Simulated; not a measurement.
Stability checks on a candidate for Si2NiPt

The structure comes from a generated guess, relaxed at this level; another structure or a mixture of phases may lie lower.

Computed with DFT PBE, scalar-relativistic, plane waves, PAW. Settings of the last relaxation (4-atom cell): 420 eV, 14×14×10 k points, Gaussian smearing of 0.10 eV, no spin polarisation.

```yaml
crystal:
  lattice:
    - [3.30848, 0.00000, 0.00000]
    - [0.00000, 3.30848, 0.00000]
    - [0.00000, 0.00000, 4.88469]
  atoms:
    - { symbol: Si, position: [0.50000, 0.50000, 0.85026] }
    - { symbol: Si, position: [0.00000, 0.00000, 0.16458] }
    - { symbol: Ni, position: [0.50000, 0.50000, 0.32456] }
    - { symbol: Pt, position: [0.00000, 0.00000, 0.66061] }
```

The zero of energy is the elements' standard structures at the same level; no fitted shifts are applied.

Q: These tests were run: energy against the elements; phonons on a 2×2×2 q mesh. What do they show?

A:

```
                       test                         result
energy against the elements                  −0.49 eV/atom
  phonons on a 2×2×2 q mesh  no imaginary mode on the mesh
```

It fails none of these tests. Other phases of the system weren't compared here, so this isn't yet thermodynamic stability.

These runs have no spin–orbit coupling, which can matter for Pt. Trial moments died out on the coarse mesh, so the last step has no spin; another magnetic start might hold. The run for the phonons used a 14×14×10 k mesh and Fermi–Dirac smearing of 0.15 eV.

Wall-clock times, where recorded: PBE single point (4 atoms), 7.5 s; PBE cell relaxation (2 runs, 4 atoms), 42 to 54 s each; PBE phonon run, 13 min. They ran on 4 threads of Intel Xeon Platinum 8259CL (Skylake/Cascade Lake). Launch command: `dft run input.yaml --threads 4 --pin off --max-ram 8192MiB --backend cpu --events-out ev --progress --plain --runs-dir out`. This isn't a like-for-like benchmark. The hosts were shared with other jobs. The program was a development build.
